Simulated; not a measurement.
# BaO₃: reading a single point

```xyz
4
Lattice="4.0781 -0.0281 0.0250 -0.0281 3.9645 0.0373 0.0250 0.0373 4.1778" Properties=species:S:1:pos:R:3 pbc="T T T"
O     2.1842    1.9249    0.2090
O     4.0679    1.9598    2.3019
O     1.8582    3.9060    2.2381
Ba    0.1249    0.1439    0.1493
```

Level: PBEsol, no spin polarisation; 420 eV; 5×5×4 (shifted by 0, 0, 0.5 steps) mesh; gaussian occupations (width 0.2787 eV); the program, fixed geometry.

Task: Is it stable against the elements?

Result: -0.09 eV an atom against the elements' usual phases (free molecules for gases, crystals otherwise, with no correction for O₂ or N₂), so it is bound against them; other compounds may still compete. Relaxing would lower it.

Task: What happens at the Fermi level?

Result: It is a metal, with about 7.1 states/eV a cell as the mean within 0.25 eV of the Fermi level, mostly O p (98 %).

Task: Describe some of the short contacts.

Result: O–O at 2.68 Å: least valence density 0.12 e/Å³ and ELF 0.09 there. O–Ba at 2.71 Å: least valence density 0.21 e/Å³ and ELF 0.10 there. Both are smooth PAW fields, read partly inside the augmentation spheres.

Task: How is the charge shared?

Result: Bader charges in e: Ba +1.59, O -0.56 to -0.50. In the mean Ba gives up most and O takes most.

Origin: a cell with a point defect, so it need not be a known compound. Caveats: many states at the Fermi level without spin polarisation, so a magnetic state may lie lower; the k mesh is coarse if the cell is a metal; wide smearing.

Cost: the run behind this (4 atoms in its input) took 21 s of wall time on 2 threads (processor not recorded). The program was a development build.
